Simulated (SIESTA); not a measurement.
Crystal: ZrB.

```
CELL_PARAMETERS angstrom
3.30629 0.00000 0.00000
0.00000 3.35484 0.00000
0.00000 0.00000 2.94334
ATOMIC_POSITIONS crystal
Zr 0.00000 0.50000 0.14302
B 0.50000 0.00000 0.76847
```

The cell was built by a generator and needn't be a form met in nature.

| Item | Value |
| --- | --- |
| Program | SIESTA 5.4.2 |
| Task | relaxation of cell and atoms |
| Functional | optB88-vdW |
| Potentials or basis | PseudoDojo 0.4 standard (PBE files) |
| Basis | DZ (energy shift 0.01 Ry) |
| Grid cutoff | 1200 Ry |
| Energy shift | 0.01 Ry |
| k mesh | 6 × 6 × 7 |
| Occupations | fermi-dirac, width 0.05 eV |
| Spin | no spin polarisation |

At the start: pressure -16.2 GPa; volume 16.32 Å³/atom.

How do energy, volume and symmetry change on relaxing?

Over 20 steps the energy falls by 174.8 meV/atom and the volume is 13.98 Å³/atom (-14.3 %); space group Pmmm (No. 47, to 0.05 Å).

The path:
| step | energy change (eV) | largest force (eV/Å) | pressure (GPa) | volume (Å³) |
| --- | --- | --- | --- | --- |
| 1 | 0.0000 | 0.2686 | -16.20 | 32.65 |
| 2 | -0.0298 | 0.2766 | -15.57 | 32.38 |
| 3 | -0.3200 | 0.2324 | 1.87 | 27.84 |
| 4 | -0.2874 | 0.2540 | -5.98 | 29.36 |
| 5 | -0.2660 | 0.3113 | -6.53 | 29.59 |
| 6 | 0.0877 | 0.3375 | -15.45 | 33.14 |
| 7 | 0.3391 | 0.1789 | -19.29 | 35.26 |
| 8 | -0.0801 | 0.5828 | -8.85 | 31.05 |
| 9 | -0.2363 | 0.4324 | -7.16 | 29.83 |
| 10 | -0.3466 | 0.0930 | -0.30 | 28.01 |
| 11 | -0.3448 | 0.0607 | 2.66 | 27.52 |
| 12 | -0.3481 | 0.0366 | 1.37 | 27.74 |
| 13 | -0.3466 | 0.0624 | 1.85 | 27.66 |
| 14 | -0.3467 | 0.0592 | 1.88 | 27.65 |
| 15 | -0.3460 | 0.0598 | 2.10 | 27.61 |
| 16 | -0.3445 | 0.0782 | 2.35 | 27.57 |
| 17 | -0.3434 | 0.0304 | -2.02 | 28.37 |
| 18 | -0.3496 | 0.0098 | -0.09 | 27.99 |
| 19 | -0.3497 | 0.0025 | -0.05 | 27.98 |
| 20 | -0.3497 | 0.0015 | -0.01 | 27.97 |

Final structure:
```yaml
crystal:
  lattice:
    - [3.13051, 0.00000, 0.00000]
    - [0.00000, 3.24991, 0.00000]
    - [0.00000, 0.00000, 2.74909]
  atoms:
    - { symbol: Zr, position: [0.00000, 0.50000, 0.20598] }
    - { symbol: B, position: [0.50000, 0.00000, 0.70599] }
```

Caveat: the basis has no polarisation orbitals; semicore shells carry a single zeta, which can move pressures by several GPa and volumes by a few percent; the potentials were made for another functional, which shifts forces and pressure; the basis of atomic orbitals isn't converged, which shifts pressures, moduli and gaps.

Time and hardware: the optB88-vdW cell relaxation behind this (2 atoms in its input) needed 17 min of wall time on one thread of Arm Neoverse V1. Command: `siesta ZrB.fdf > ZrB.out 2>&1`. The host was shared, so the time is rough.
